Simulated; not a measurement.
# Ce2O2S-type Gd₂SeO₂

Computed with an electronic-structure code (plane waves, PAW, 420 eV cutoff): PBE+U (U_eff = 6 eV on Gd 4f), scalar-relativistic, collinear spin, Γ-centred 6×6×4 mesh, 0.05 eV Gaussian smearing. The datasets are the program's generated set soft_2.

```
CELL_PARAMETERS angstrom
3.91547 0.00000 0.00000
-1.95773 3.39089 0.00000
0.00000 0.00000 6.92701
ATOMIC_POSITIONS crystal
Gd 0.33333 0.66667 0.28964
Gd 0.66667 0.33333 0.71036
O 0.33333 0.66667 0.62570
O 0.66667 0.33333 0.37430
Se 0.00000 0.00000 0.00000
```

The start was a prototype's sites filled with these elements; the Crystallography Open Database holds the compound in this structure.

Magnetic state: ferromagnetic, site spin moments Gd 6.87 μB.

The cell has space group P-3m1 (read at 0.01 Å). In it the stress is 0.03, 0.03, -0.03, 0.00, 0.00, 0.00 GPa and the largest force component 0.007 eV/Å. Each change below starts from this cell, without further relaxation. Stress is in GPa, positive in compression, in the order xx, yy, zz, yz, xz, xy; energies are counted from the cell above.

Task: One atom was moved along a Cartesian axis, and these forces appeared. Which atom, and about how far?
```tsv
atom	Fx (eV/Å)	Fy	Fz
Gd1	0.000	-0.842	-0.059
Gd2	0.000	0.056	0.016
O3	0.000	0.093	-0.003
O4	0.000	0.575	0.069
Se5	0.000	0.119	-0.024
```

Result: Atom 1 (Gd) is moved by 0.12 Å along y; the energy changes by 48.9 meV per cell.

Task: A single strain component, atoms carried along, gave the stress 0.05, 0.06, 0.02, 1.44, 0.00, 0.00. Which component, and about how large?

Result: An engineering strain of -2 % in yz; the energy changes by 8.3 meV per cell.

Task: All atoms and the cell are disturbed at random:
```xyz
5
Lattice="3.9535 -0.0128 -0.0191 -1.9879 3.3928 -0.0192 -0.0338 -0.0587 6.9782" Properties=species:S:1:pos:R:3 pbc="T T T"
Gd   -0.0039    2.1122    1.9688
Gd    1.8619    1.1397    4.9181
O     0.0286    2.2630    4.3714
O     1.9745    1.1819    2.5183
Se    0.0026   -0.0542    0.1033
```
Give the energy change, the stress and the forces.

Result: 265.2 meV per cell; stress 0.20, -0.11, -1.47, 0.24, 1.44, -0.30 GPa. The gap on the mesh goes from 1.93 eV to 1.87 eV. Spin moments: Gd 6.84, 6.83 μB.
```
atom  Fx (eV/Å)      Fy      Fz
 Gd1     -0.045   1.012   0.158
 Gd2      0.787  -0.219   0.117
  O3     -0.692  -0.028  -0.208
  O4     -0.062  -0.780   0.925
 Se5      0.011   0.015  -0.991
```

These numbers lack spin–orbit coupling. The run wasn't fully tested for a lower electronic state. Site moments are of spin, integrated over atomic spheres.

Timing: 4 timed runs behind this (inputs of 5 atoms) took 16 to 48 s of wall time each, on 4 threads of Arm Neoverse V1. Launch command: `dft run input.yaml --threads 4 --pin off --max-ram 8192MiB --backend cpu --events-out ev --progress --plain --runs-dir out`. The hosts were shared, and the program was a development build.
